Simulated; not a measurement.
## Rb2O (Fm-3m): G0W0 and the treatment of frequencies and band sums

```
CELL_PARAMETERS angstrom
0.00000 3.03300 3.03300
3.03300 0.00000 3.03300
3.03300 3.03300 0.00000
ATOMIC_POSITIONS crystal
O 0.00000 0.00000 0.00000
Rb 0.25000 0.25000 0.25000
Rb 0.75000 0.75000 0.75000
```

Held fixed:

```yaml
orbitals: PBE
datasets: hard PAW set made for 700 eV
k_mesh: 4×4×4
response_cutoff: 200 eV
wave_cutoff: 700 eV
spin-orbit_coupling: off
```

The gap is read from k = (0, -0.5, -0.5) to Γ, linearised, between the Kohn-Sham band edges among the points solved. ε∞ is the electronic dielectric constant on this mesh. Runs with cut sums weigh the q → 0 term analytically. The completed-sum build treats it its own way, which on a coarse mesh shifts the gap as well.

Task: Taking contour deformation, sums cut at 359 empty bands as the reference, which of the others (plasmon pole fitted at 14.06i eV, sums cut at 359 empty bands; contour deformation, 147 empty bands and completed sums (trial build, its own q → 0 term)) gives the gap farthest from it?

Result: Farthest from contour deformation, sums cut at 359 empty bands in the G0W0 gap: contour deformation, 147 empty bands and completed sums (trial build, its own q → 0 term) (+0.35 eV). The nearest differs by 0.165 eV.

| treatment | KS gap (eV) | G0W0 gap (eV) | ε∞ |
| --- | --- | --- | --- |
| contour deformation, sums cut at 359 empty bands | 2.73 | 3.86 | 3.8 |
| plasmon pole fitted at 14.06i eV, sums cut at 359 empty bands | 2.73 | 3.69 | 3.8 |
| contour deformation, 147 empty bands and completed sums (trial build, its own q → 0 term) | 2.73 | 4.21 | 3.8 |

The cell is a model at fixed atoms and needn't be the relaxed known crystal. Points k are given in fractions of the reciprocal vectors. The mesh is coarse, so these are values at the stated settings, not converged ones. Band sums or response are cut, so the gap isn't at its basis limit. The gap is read on the mesh, and the crystal's band edges can lie off it.
